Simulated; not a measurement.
# Competing defect configurations in corundum Ga2O3, charge 0

Calculated with an electronic-structure code (density functional theory, PAW, plane waves); no spin–orbit coupling unless a column names it. Supercell Ga46O72Zr, charge 0, a = 10.000 Å, b = 10.000 Å, c = 13.448 Å, α = 90.00°, β = 90.00°, γ = 120.00°, the single k point (¼, ¼, ¼) without its symmetry partners. All starts hold the same atoms, so total energies compare directly. Each was relaxed with PBEsol in a fixed cell.

Starts (places in fractions of the cell):
- start 1: Zr started on a Ga site and a Ga vacancy, 3.32 Å apart on the ideal sites at (0.500, 0.500, 0.356; 0.333, 0.167, 0.478)
- start 2: Zr started on a Ga site and a Ga vacancy, 2.84 Å apart on the ideal sites at (0.500, 0.500, 0.356; 0.500, 0.500, 0.144)
- start 3: Zr started on a Ga site and a Ga vacancy, 2.95 Å apart on the ideal sites at (0.500, 0.500, 0.356; 0.167, 0.333, 0.311)
- start 4: Zr started on a Ga site and a Ga vacancy, 8.42 Å apart on the ideal sites at (0.500, 0.500, 0.356; 0.167, 0.833, 0.811)

**Question.** Which start is likely to end lowest, and by about how much?

**Answer.** PBEsol: start 3, by 0.07 eV over the next.

| start | PBEsol energy above the lowest (eV) | moment (μB; PBEsol) | nearest atoms at the end (Å) |
| --- | --- | --- | --- |
| start 1 | 0.34 | 2.0 | O 1.93, O 2.00, O 2.03, O 2.15 |
| start 2 | 0.07 | 2.0 | O 2.03, O 2.03, O 2.04, O 2.11 |
| start 3 | 0.00 | 2.0 | O 1.94, O 1.99, O 2.04, O 2.15 |
| start 4 | 0.74 | 2.0 | O 2.00, O 2.00, O 2.00, O 2.15 |

By PBEsol the Boltzmann weight of the second against the lowest is about 0.5 at 1000 K, before site counts and vibrations. By PBEsol, against the pair started farthest apart (start 4), the nearest (start 2) lies 0.68 eV lower, and the lowest (start 3) binds by 0.74 eV; the far pair isn't yet free of its partner and images. In start 1 a level is partly filled, and a lower state may exist.

Nearest atoms count from the first placed atom, else from the first vacant site. Each end is a point of small forces, not tested as a minimum, and a lower structure may exist that no start reached.

Timing: 5 timed runs behind this (inputs of 119 atoms) needed 13 s to 1.9 min of wall time each (median 17 s), on one NVIDIA GB200 GPU, with 8 threads of Arm Neoverse V2. Launch command: `dft run in.yaml --threads 8 --pin off --max-ram 118750MiB --runs-dir r --events-out ev --progress --plain --backend cuda --devices 0, --max-vram 170GiB`. The hosts were shared with other jobs. The program was a development build.
